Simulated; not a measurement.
Theory: DFT PBE, scalar-relativistic, plane waves, PAW. Settings: cutoff 420 eV, Γ-centred meshes spaced at most about 0.3 Å⁻¹, and about 0.25 Å⁻¹ or finer for metals (2π included), Gaussian smearing. No spin polarisation.

All energies are static (0 K, no zero-point motion).

Two relaxed structures of Sb₃As:

A.

```xyz
4
Lattice="1.8806 -2.6482 0.0000 1.8806 2.6482 0.0000 0.0000 0.0000 10.1544" Properties=species:S:1:pos:R:3 pbc="T T T"
Sb    1.8806    0.0000    7.8168
Sb    0.0000    0.0000    5.0772
Sb    1.8806    0.0000    2.3377
As    0.0000    0.0000    0.0000
```

B.

```xyz
4
Lattice="3.6598 0.0000 0.0000 0.0000 3.6598 0.0000 0.0000 0.0000 7.5115" Properties=species:S:1:pos:R:3 pbc="T T T"
Sb    1.8299    1.8299    1.6868
Sb    1.8299    1.8299    5.8247
Sb    0.0000    0.0000    3.7558
As    0.0000    0.0000    0.0000
```

Question: Which would you expect to be lower, and how large is the difference?

Answer: B is lower, by 30 meV/atom. A has Sb and As ordered on bcc sites, space group Cmmm (No. 65), 25.3 Å³/atom and no gap on its mesh; B has space group P4/mmm (No. 123), 25.2 Å³/atom and no gap. Counting Sb atoms around As (those within 1.25 times the shortest such distance or 1.15 times the sum of covalent radii; a plus sign parts nearer from farther groups; the shortest distance is added where it is long for a bond), A has As 4+4 and B has As 8+2 from 3.1 Å. Even the lower one lies +0.27 eV/atom against the reference forms of the elements (uncorrected), so neither is stable at this level. In A, around Sb on a site of symmetry mm2 lie 2 As at 3.00 Å, 6 Sb at 3.25–3.32 Å, 2 As at 3.53 Å and 4 Sb at 3.76–3.81 Å; around Sb on a site of symmetry mmm lie 8 Sb at 3.25–3.32 Å and 6 Sb at 3.76–3.81 Å; As is surrounded by 4 Sb at 3.00 Å, 4 As at 3.25 Å, 4 Sb at 3.53 Å and 2 As at 3.76 Å. In B, Sb on a site of symmetry 4mm is surrounded by 4 As at 3.09 Å, 5 Sb at 3.31–3.37 Å and 4 Sb at 3.66 Å; Sb on a site of symmetry 4/mmm has 8 Sb at 3.31 Å, 4 Sb at 3.66 Å and 2 As at 3.76 Å; As has 8 Sb at 3.09 Å, 4 As at 3.66 Å and 2 Sb at 3.76 Å. Both come from invented guesses. The lowest form computed isn't among them: it has space group P-6m2 (No. 187), 27.7 Å³/atom and lies 89 meV/atom below the best shown.

Spin–orbit coupling, which can matter for Sb, is left out. Cells relaxed within their symmetry can be saddle points. Some structure types and database cells were kept out of the candidates from the start, so a known form may be missing.
